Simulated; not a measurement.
Computed with DFT PBE, scalar-relativistic, plane waves, PAW. All cells share a 420 eV cutoff and Γ-centred k meshes spaced about 0.3 Å⁻¹ or finer (0.25 for metals, 2π included). No spin polarisation.

These relaxed cells of Cd4Te3O all derive from the zinc-blende structure, more or less distorted, and differ in how Te and O are arranged on its sites.

Cell 1.

```
CELL_PARAMETERS angstrom
4.43411 0.00000 0.00000
0.00000 9.05175 0.00000
0.00000 0.00000 5.99651
ATOMIC_POSITIONS crystal
Cd 0.00000 0.29597 0.95991
Cd 0.50000 0.00000 0.47053
Cd 0.00000 0.70403 0.95991
Cd 0.50000 0.50000 0.58873
Te 0.50000 0.27464 0.25374
Te 0.00000 0.00000 0.76185
Te 0.50000 0.72536 0.25374
O 0.00000 0.50000 0.75160
```

Cell 2.

```
CELL_PARAMETERS angstrom
-3.13162 3.13162 6.12644
3.13162 -3.13162 6.12644
3.13162 3.13162 -6.12644
ATOMIC_POSITIONS crystal
Cd 0.09892 0.09892 0.41391
Cd 0.68501 0.68501 0.58609
Cd 0.31499 0.90108 0.00000
Cd 0.90108 0.31499 0.00000
Te 0.25000 0.75000 0.50000
Te 0.75000 0.25000 0.50000
Te 0.50000 0.50000 0.00000
O 0.00000 0.00000 0.00000
```

Cell 3.

```
CELL_PARAMETERS angstrom
6.23400 0.00000 0.00000
0.00000 6.23400 0.00000
0.00000 0.00000 6.23400
ATOMIC_POSITIONS crystal
Cd 0.78672 0.78672 0.21328
Cd 0.78672 0.21328 0.78672
Cd 0.21328 0.78672 0.78672
Cd 0.21328 0.21328 0.21328
Te 0.50000 0.00000 0.50000
Te 0.00000 0.50000 0.50000
Te 0.50000 0.50000 0.00000
O 0.00000 0.00000 0.00000
```

Question: Rank the orderings by energy per atom.

Answer: Cell 2 (I-42m) is lowest; cell 1 (Pmm2) lies 29 meV/atom higher and cell 3 (P-43m) lies 47 meV/atom higher. Cell 2, 30.0 Å³/atom, no gap on its mesh: Cd is surrounded by 1 O at 2.26 Å and 3 Te at 2.84–2.91 Å; Te on a site of symmetry -4 is surrounded by 4 Cd at 2.84 Å; Te on a site of symmetry -42m has 4 Cd at 2.91 Å; O has 4 Cd at 2.26 Å. Cell 1, 30.1 Å³/atom, no gap on its mesh: Cd on a site of symmetry m is surrounded by 1 O at 2.23 Å and 3 Te at 2.84–2.93 Å; around Cd on a site of symmetry mm2 lie 4 Te at 2.81–2.82 Å; around Te on a site of symmetry m lie 4 Cd at 2.81–2.86 Å; O is surrounded by 2 Cd at 2.23 Å and 2 Cd at 2.42 Å; 2 more sites not described. Cell 3, 30.3 Å³/atom, no gap on its mesh: Cd is surrounded by 1 O at 2.30 Å and 3 Te at 2.86 Å; around Te lie 4 Cd at 2.86 Å; O is surrounded by 4 Cd at 2.30 Å.

Spin–orbit coupling, which can matter for Te, is left out. The zero gap of Pmm2, P-43m may come from the functional, which often closes small gaps. With atoms moved at random, cell 2 came back. Cell 1 and cell 3 had no clear such test and can be saddle points. Other orderings may lie lower. Some types were kept out of the candidates beforehand, so the set may lack a known form.

Time and hardware: 3 of the runs behind this (PBE cell relaxation; inputs of 8 atoms) took 4.1 to 14 min of wall time each, on one thread of Intel Xeon at 2.5 GHz (Skylake/Cascade Lake). Launch command: `dft run input.yaml --threads 1 --pin off --max-ram 2560MiB --backend cpu --events-out ev --progress --plain --runs-dir out`. The hosts were shared, and the program was a development build.
